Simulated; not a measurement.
The calculation used DFT PBE, scalar-relativistic, plane waves, PAW. Cutoff 420 eV, Γ-centred meshes of about 0.25 Å⁻¹ or finer for metals and 0.3 Å⁻¹ for insulators (2π included), Gaussian smearing. No spin polarisation.

All energies are static (0 K, no zero-point motion).

Compare these two cells of K3Lu3Hg2, each relaxed at this level.

A.

```
K Lu Hg
1.0
     6.84707    0.00000    0.00000
    -3.42353    5.92973    0.00000
     0.00000    0.00000    6.40464
K Lu Hg
3 3 2
Direct
  0.67856 0.83928 0.00000
  0.16072 0.83928 0.00000
  0.16072 0.32144 0.00000
  0.99424 0.49712 0.50000
  0.50288 0.49712 0.50000
  0.50288 0.00576 0.50000
  0.00000 0.00000 0.50000
  0.66667 0.33333 0.00000
```

B.

```
K Lu Hg
1.0
     3.57347    2.06314    7.17179
    -3.57347    2.06314    7.17179
     0.00000   -4.12629    7.17179
K Lu Hg
3 3 2
Direct
  0.00000 0.00000 0.50000
  0.50000 0.00000 0.00000
  0.00000 0.50000 0.00000
  0.50000 0.50000 0.00000
  0.00000 0.50000 0.50000
  0.50000 0.00000 0.50000
  0.43444 0.43444 0.43444
  0.56556 0.56556 0.56556
```

Problem. Which would you expect to be lower, and how large is the difference?

Solution. A is lower, by 42 meV/atom. A has space group P-6m2 (No. 187), 32.5 Å³/atom and no gap on its mesh; B has space group R-3m (No. 166), 39.7 Å³/atom and no gap. Counting all near atoms (those within 1.25 times the shortest distance at each site; a plus sign parts nearer from farther groups), A has K 12, Lu 12, Hg 12 and B has K 12, Lu 2+4, Hg 4. The denser one is the lower, and pressure would at first widen the difference. Even the lower one lies +0.22 eV/atom against the reference forms of the elements (uncorrected), so neither is stable at this level. Both come from trial cells of a structure search, whose lowest cell (R-3m, 40.6 Å³/atom) lies 58 meV/atom below the lower of the two.

Spin–orbit coupling, which can matter for Hg, is left out. Cells relaxed within their symmetry can be saddle points. Some structure types and database cells were kept out of the candidates from the start, so a known form may be missing.

Time and hardware: 3 of the runs behind this (PBE cell relaxation; inputs of 8 atoms) took 5.5 to 9.3 min of wall time each, on one thread of Arm Neoverse V1. Launch command: `dft run input.yaml --threads 1 --pin off --max-ram 2560MiB --backend cpu --events-out ev --progress --plain --runs-dir out`. The hosts were shared with other jobs. The program was a development build.
